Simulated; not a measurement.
The elements of this relaxed trial crystal are hidden behind letters.

```
lattice vectors (Å)
   3.3253    0.0000    0.0000
   0.0000    3.3253    0.0000
   0.0000    0.0000    9.2688
fractional positions
X 0.0000 0.0000 0.0000
Z 0.5000 0.5000 0.2415
Z 0.0000 0.0000 0.5000
Z 0.5000 0.5000 0.7585
Q 0.0000 0.0000 0.2319
Q 0.5000 0.5000 0.5000
Q 0.0000 0.0000 0.7681
Q 0.5000 0.5000 0.0000
```

Level of theory: DFT PBE, scalar-relativistic, plane waves, PAW. Cutoff 420 eV, Γ-centred 12×12×4 mesh (8-atom cell), Gaussian smearing of 0.10 eV, no spin polarisation.

```
Space group                                : P4/mmm (No. 123)
Conventional cell                          : a = 3.325 Å, c = 9.269 Å
Volume per atom                            : 12.81 Å³
Density                                    : 7.56 g/cm³
Formation energy                           : −1.03 eV/atom
Gap on the 12×12×4 mesh of the 8-atom cell : 0 eV (a metal)
```

Energies are uncorrected and count from the elements' standard states at the same level.

Problem. X is a d-block element of period 4, Z is a d-block element of period 5 and Q is a p-block element of period 2. Which elements are they?

Solution. X = Zn, Z = Cd, Q = O, so the formula is ZnCd3O4. Density times volume gives a mean mass of 7.56 × 12.81/1.6605 = 58.3 u per atom, and this set has 58.3 u. Zn is surrounded by 2 O at 2.15 Å and 4 O at 2.35 Å; Cd on a site of symmetry 4mm is surrounded by 6 O at 2.24–2.40 Å; O on a site of symmetry 4mm is surrounded by 1 Zn at 2.15 Å and 5 Cd at 2.35–2.49 Å; 3 more sites not described. Other sets within the hints have nearly the same mass, so mass alone doesn't settle it; this one was computed.

The zero gap may come from the functional, which often closes small gaps. Symmetry constrained the relaxation, so the result can be a saddle point. Another cell of ZnCd3O4 relaxed alike, in P-4m2, lies 55 meV/atom lower, so this cell isn't the stable form at this level.

Wall times with 8 atoms in the input, where recorded: PBE single point (3 runs), 9.1 to 46 s each; PBE cell relaxation (3 runs), 87 s to 2 min each. They ran on one thread of Intel Xeon at 2.7 GHz. Launch command: `dft run input.yaml --threads 1 --pin off --max-ram 2560MiB --backend cpu --events-out ev --progress --plain --runs-dir out`. Each time covers all that its run computed. The hosts were shared with other jobs. The program was a development build.
